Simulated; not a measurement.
CsH, DFT, PBE, PAW with the program's default frozen-core files, scalar-relativistic, run on 1 thread of Intel(R) Xeon(R) 6975P-C (Granite Rapids) on a shared host.

The structure comes from a relaxation in the same program, started in the zincblende type. Whether it is a known phase or the ground state wasn't checked. The listed cell was then made from it by scaling, straining or moving an atom.

Command: `dft run input.yaml --threads 1 --pin off --max-ram 2048MiB --backend cpu --events-out ev --progress --plain --runs-dir out`

```yaml
crystal:
  lattice:
    - [0.0, 3.49978077, 3.49978077]
    - [3.49978077, 0.0, 3.49978077]
    - [3.49978077, 3.49978077, 0.0]
  atoms:
    - { symbol: Cs, position: [0.0042859827, 0.0042859827, -0.0042859827] }
    - { symbol: H, position: [0.25, 0.25, 0.25] }
kpoints:
  mp_grid: { grid: [11, 11, 11] }
scf:
  occupations: { method: fermi_dirac, width: 0.05 }
hamiltonian:
  xc: pbe
  pseudopotentials: { kind: paw }
output:
  forces: true
  stress: true
  eigenvalues: true
  efg: { contact_densities: true }
```

Task: How large is the problem that the program sets up?

Result: 216 irreducible k-points, 1687 plane waves at Γ, 9 bands.

Task: Estimate the wall time.

Result: 8.3 s of wall time for 6 SCF iterations. Times on shared machines scatter by tens of per cent.

Task: And the same cell and mesh by all-electron LAPW, asked for forces, stress, eigenvalues, on the same hardware?

Result: 18 s.

Task: And the same cell and mesh by all-electron PAW (datasets made for this crystal), asked for forces, stress, eigenvalues, efg, on the same hardware?

Result: 14 s.
